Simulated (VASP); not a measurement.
A run of VASP 6.6.1 is set up as follows.

The input INCAR:

```
PREC = Accurate
ENCUT = 520
EDIFF = 1E-6
ISMEAR = -1
SIGMA = 0.05
LREAL = F
LASPH = T
NELM = 150
ALGO = Normal
ISIF = 2
LWAVE = F
LCHARG = T
ISPIN = 2
MAGMOM = 0.516
LORBIT = 11
LMAXMIX = 4
GGA = B5
ALDAX = 1.0
AGGAX = 1.0
AGGAC = 1.0
ALDAC = 0.0
LELF = T
LVHAR = T
NBANDS = 16
```

Contents of KPOINTS:

```
regular mesh
0
Gamma
  15 15 15
```

Contents of POSCAR:

```
Mn
1.0
    2.2221023936      0.0000000000      0.0000000000
    0.0000000000      2.2221023936      0.0000000000
    0.0000000000      0.0000000000      2.2221023936
Mn
1
Direct
    0.0000000000      0.0000000000      0.0000000000
```

Potentials or basis: VASP PAW PBE potentials, release 64 (Mn_pv).

Launch:

```bash
$ cat potpaw_PBE.64/Mn_pv/POTCAR > POTCAR
$ mpirun -np 1 vasp_std > vasp.out
```

Estimate the pressure.

30.4 GPa.

Estimate the band gap on the k mesh.

none (metal or under the smearing width).

What does it give for the site moments?

Mn +0.18 μB.

Caveat: the pressure on the cell as given is tens of GPa; the PAW data sets were made with another functional, which shifts forces and pressure a little.

Run time: the BLYP single point behind this took 32 s of wall time on one MPI rank of AMD EPYC 9R45 (Zen 5). The host was shared, so the time is rough.
